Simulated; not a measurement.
A plane-wave DFT run (scalar-relativistic PAW potentials unless the input names others): input and command.

```yaml
crystal:
  lattice:
    - [3.8494702701, 0.0, 0.0]
    - [-1.9247351351, 3.333739045, 0.0]
    - [0.0, 0.0, 4.770893616]
  atoms:
    - { symbol: Sc, position: [0.3333333333, 0.6666666667, 0.2443824849] }
    - { symbol: Sc, position: [0.6666666667, 0.3333333333, 0.7556175151] }
    - { symbol: C, position: [0.0, 0.0, 0.0] }
    - { symbol: C, position: [0.3333333333, 0.6666666667, 0.7256765682] }
    - { symbol: C, position: [0.6666666667, 0.3333333333, 0.2743234318] }
basis:
  ecutwfc: 420
kpoints:
  mp_grid: { grid: [12, 12, 8] }
hamiltonian:
  xc: pbe
  dispersion: d3bj
scf:
  occupations: { method: gaussian, width: 0.1 }
output:
  forces: true
  eigenvalues: true
  stress: true
```

```bash
dft run input.yaml --threads 1 --pin off --max-ram 2560MiB --backend cpu --events-out ev --progress --plain --runs-dir out
```

Abridged log:
```
Basis set: ecut = 420 eV, 1203 PW (Γ), exchange–correlation on 54×54×64 points (8 copies of the dense FFT grid, shifted against one another)
Bands: 22, of which v1, the nominal top of the filled ones, is band 17 counted from 1 (16 counted from 0)
Symmetry: 12 space group operations
k-points: 131 of 1152
SCF iter   1: F=—  HF=-5021.747072 eV  |F-HF|=—  |Δ(HF+E_count)|=         —  Δρ=4.92e-3  dr2=1.97e-2  ethr=1.77e-3  ⟨swp⟩=4.0  Hψ=11320  notcnv=0
SCF iter   2: F=—  HF=-5021.744022 eV  |F-HF|=—  |Δ(HF+E_count)|=   3.05e-3  Δρ=2.32e-3  dr2=4.49e-3  ethr=5.80e-5  ⟨swp⟩=1.5  Hψ=4255  notcnv=0
SCF iter   3: F=—  HF=-5021.743629 eV  |F-HF|=—  |Δ(HF+E_count)|=   3.93e-4  Δρ=4.26e-4  dr2=1.20e-4  ethr=1.32e-5  ⟨swp⟩=2.1  Hψ=3512  notcnv=0
SCF iter   4: F=—  HF=-5021.743635 eV  |F-HF|=—  |Δ(HF+E_count)|=   5.45e-6  Δρ=9.28e-5  dr2=5.10e-6  ethr=3.53e-7  ⟨swp⟩=2.4  Hψ=4076  notcnv=0
SCF iter   5: F=—  HF=-5021.743587 eV  |F-HF|=—  |Δ(HF+E_count)|=   4.82e-5  Δρ=2.43e-5  dr2=4.16e-7  ethr=1.50e-8  ⟨swp⟩=2.1  Hψ=4668  notcnv=0
SCF iter   6: F=-5021.743587 eV  HF=-5021.743587 eV  |F-HF|=1.01e-8  |Δ(HF+E_count)|=   5.66e-8  Δρ=6.40e-6  dr2=4.77e-8  ethr=2.94e-10  ⟨swp⟩=5.9  Hψ=10654  notcnv=0
SCF 1 converged in 6 iterations: F = -5021.743587 eV  dr2 = 4.77e-8
SCF converged after 6 iterations
Free energy (F): -5021.743587 eV
Harris-Foulkes:  -5021.743587 eV  (|F-HF|=1.01e-8)
Internal energy: -5021.735603 eV  (E = F + TS)
E sigma→0 (E₀):  -5021.739595 eV
Entropy (-TS):   -0.007984 eV (-1.597 meV/atom)
Fermi energy:    10.337882 eV
  E_disp       = -1.401677  (pairwise vdW)
--- Forces (eV/Å), atoms counted from 1 ---
  atom   1  Sc     0.00000000     0.00000000     0.00917574
  atom   2  Sc     0.00000000     0.00000000    -0.00917574
  atom   3  C      0.00000000     0.00000000     0.00000000
  atom   4  C      0.00000000     0.00000000    -0.00287756
  atom   5  C      0.00000000     0.00000000     0.00287756
--- Stress (GPa, compression-positive) ---
       -3.786596       0.000000       0.000000
        0.000000      -3.786596       0.000000
        0.000000       0.000000      -3.807299
  P = ⅓ Tr σ = -3.7935 GPa (-37.935 kbar)
```

Apart from outputs, empty bands and the relaxation, which only the reference makes, the input differs from a reference run on usual settings in hamiltonian.dispersion: not typed → "d3bj". The reference, at the same geometry, ended its own course with pressure 0.00 GPa, largest force 0.000 eV/Å, no gap on the mesh. This run converged in 6 SCF iterations with an energy at zero smearing 280 meV/atom below the reference's (the Hamiltonian itself differs), pressure -3.79 GPa, largest force 0.009 eV/Å, no gap on the mesh.

Time: 8 s on 1 thread of Arm Neoverse V2 (shared host), peak memory 0.41 GiB.